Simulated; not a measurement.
Computed with an electronic-structure code, DFT PBE, scalar-relativistic, plane waves, PAW. All cells share a 420 eV cutoff and Γ-centred k meshes spaced at most about 0.3 Å⁻¹ (about 0.25 or finer for metals, 2π included). No spin polarisation.

All energies are static (0 K, no zero-point motion).

Two forms of CaF were relaxed alike.

1.

```
CELL_PARAMETERS angstrom
3.93930 0.00000 0.00000
0.00000 3.93930 0.00000
0.00000 0.00000 5.70200
ATOMIC_POSITIONS crystal
Ca 0.50000 0.00000 0.77328
Ca 0.00000 0.50000 0.22672
F 0.00000 0.00000 0.00000
F 0.50000 0.50000 0.00000
```

2.

```
CELL_PARAMETERS angstrom
1.65561 -4.05771 0.00000
1.65561 4.05771 0.00000
0.00000 0.00000 3.44636
ATOMIC_POSITIONS crystal
Ca 0.00000 0.00000 0.50000
F 0.50000 0.50000 0.00000
```

Task: Which would you expect to be lower, and how large is the difference?

Result: Cell 1 is lower, by 0.37 eV/atom. Cell 1 has the litharge type, space group P4/nmm (No. 129), 22.1 Å³/atom and no gap on its mesh; cell 2 has space group Cmmm (No. 65), 23.2 Å³/atom and no gap. The denser one is the lower, and pressure would at first widen the difference. In cell 1, Ca has 4 F at 2.36 Å; around F lie 4 Ca at 2.36 Å and 4 F at 2.79 Å. In cell 2, around Ca lie 4 F at 2.39 Å; around F lie 4 Ca at 2.39 Å. Origin: cell 1, invented, then shaken at random and relaxed again; cell 2, invented. Checks on cell 1: phonons real on a 2×2×1 q mesh, imaginary between its points (to 16i cm⁻¹, which can come from the interpolation).

In Cmmm an odd number of electrons in the primitive cell allows no gap without spin; a larger cell or a magnetic state could open one. A magnetic state wasn't ruled out in cells without spin, among them P4/nmm, Cmmm. Cells relaxed within their symmetry can be saddle points.
